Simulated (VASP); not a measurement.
## LuN: band structure with LDA

Crystal: LuN.

```xyz
2
Lattice="0.0000 2.3341 2.3341 2.3341 0.0000 2.3341 2.3341 2.3341 0.0000" Properties=species:S:1:pos:R:3 pbc="T T T"
Lu    0.0000    0.0000    0.0000
N     2.3341    2.3341    2.3341
```

The cell was built by a generator and needn't be a form met in nature.

* Program: VASP 6.6.1
* Task: band structure
* Functional: LDA
* Potentials or basis: VASP PAW PBE potentials, release 64 (Lu, N)
* Cutoff: 520 eV
* k mesh: 10 × 10 × 10
* Occupations: gaussian, width 0.02 eV
* Spin: no spin polarisation
* Further INCAR settings: ALGO = Normal; EDIFF = 1e-06

- Band gap along the path: none (metal or under the smearing width)

Levels at the corners of the path, in eV from the Fermi level:
```
point  band 11  band 12  band 13  band 14  band 15  band 16  band 17  band 18  band 19
    Γ    -2.98    -2.98     0.25     0.25     0.25     3.25     3.25     3.25     4.15
    X    -3.05    -3.03    -2.13    -0.38    -0.38    -0.21     7.86     8.36     9.25
    X    -3.05    -3.03    -2.13    -0.38    -0.38    -0.21     7.86     8.36     9.25
    W    -3.03    -3.00    -2.29    -2.08    -2.08     4.39     4.39     8.80     9.27
    W    -3.03    -3.00    -2.29    -2.08    -2.08     4.39     4.39     8.80     9.27
    K    -3.03    -3.03    -2.56    -2.20    -1.49     2.55     7.05     8.13     9.23
    K    -3.03    -3.03    -2.56    -2.20    -1.49     2.55     7.05     8.13     9.23
    Γ    -2.98    -2.98     0.25     0.25     0.25     3.25     3.25     3.25     4.15
    Γ    -2.98    -2.98     0.25     0.25     0.25     3.25     3.25     3.25     4.15
    L    -3.01    -2.98    -2.98    -2.83    -2.83     6.30     7.24     7.24     7.24
    L    -3.01    -2.98    -2.98    -2.83    -2.83     6.30     7.24     7.24     7.24
    U    -3.03    -3.03    -2.56    -2.20    -1.49     2.55     7.05     8.13     9.23
    U    -3.03    -3.03    -2.56    -2.20    -1.49     2.55     7.05     8.13     9.23
    W    -3.03    -3.00    -2.29    -2.08    -2.08     4.39     4.39     8.81     9.28
    W    -3.03    -3.00    -2.29    -2.08    -2.08     4.39     4.39     8.80     9.27
    L    -3.01    -2.98    -2.98    -2.83    -2.83     6.30     7.24     7.24     7.24
    L    -3.01    -2.98    -2.98    -2.83    -2.83     6.30     7.24     7.24     7.24
    K    -3.03    -3.03    -2.56    -2.20    -1.49     2.55     7.05     8.13     9.24
    U    -3.03    -3.03    -2.56    -2.20    -1.49     2.55     7.05     8.13     9.23
    X    -3.05    -3.03    -2.13    -0.38    -0.38    -0.21     7.86     8.36     9.25
```

Wall time 100 s on 1 thread of Intel(R) Xeon(R) Platinum 8259CL CPU @ 2.50GHz (Skylake/Cascade Lake) (shared host), peak memory 0.18 GiB.

Caveat: the log is that of the step along the path at fixed density, whose energy, stress, charges and moments have no meaning; spin-orbit coupling is left out, which moves the levels of the heavy elements.
